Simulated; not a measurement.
## Is this structure of MgCd2Se4 stable?

Atoms and cell were relaxed at zero pressure (11.4 % in volume from the start). The relaxed cell:

```xyz
14
Lattice="0.0000 5.7172 5.7172 5.7172 0.0000 5.7172 5.7172 5.7172 0.0000" Properties=species:S:1:pos:R:3 pbc="T T T"
Mg    0.0000    0.0000    0.0000
Mg    2.8586    2.8586    2.8586
Cd    7.1465    7.1465    7.1465
Cd    7.1465    4.2879    4.2879
Cd    4.2879    4.2879    7.1465
Cd    4.2879    7.1465    4.2879
Se    4.3594    4.3594    4.3594
Se    9.9336    7.2180    7.2180
Se    7.0750    7.0750    4.3594
Se    7.2180    9.9336    7.2180
Se    4.3594    7.0750    7.0750
Se    9.9336    9.9336    9.9336
Se    7.0750    4.3594    7.0750
Se    7.2180    7.2180    9.9336
```

Space group Fd-3m (No. 227); conventional cell a = 11.434 Å, b = 11.434 Å, c = 11.434 Å, α = 90.00°, β = 90.00°, γ = 90.00°.

Computed with plane-wave PAW DFT: PBE, 420 eV cutoff, 6×6×6 Γ-centred mesh, fermi-dirac occupations of width 0.100 eV. Spin: none; no U, no spin-orbit coupling.

**Question.** What is its formation energy?

**Answer.** -0.436 eV an atom at 0 K against the elements' lowest computed crystals and the free molecules of gases, with no empirical correction.

**Question.** Does it lie on the convex hull?

**Answer.** Among the phases that we computed and relaxed alike, the lowest mixture with other formulas is 14 % Se + 57 % CdSe + 29 % MgSe (shares of atoms). The cell lies 285 meV an atom above it, so it would gain by splitting into them.

The start was: a known structure type with other elements put in, at an estimated volume. An invented cell need not be a known compound.

Caveats: differences under 20 meV an atom lie within the error of meshes and cutoff; the relaxation keeps the start's symmetry, so a distorted cell may lie lower.

Run time: the run behind this (14 atoms in its input) took 3.6 min (wall time) on 2 threads of Intel Xeon Platinum 8259CL (Skylake/Cascade Lake). Command: `dft run input.yaml --threads 2 --pin off --max-ram 3584MiB --backend cpu --events-out ev --progress --plain --runs-dir out`. The host was shared, so the time is rough. The program was a development build.
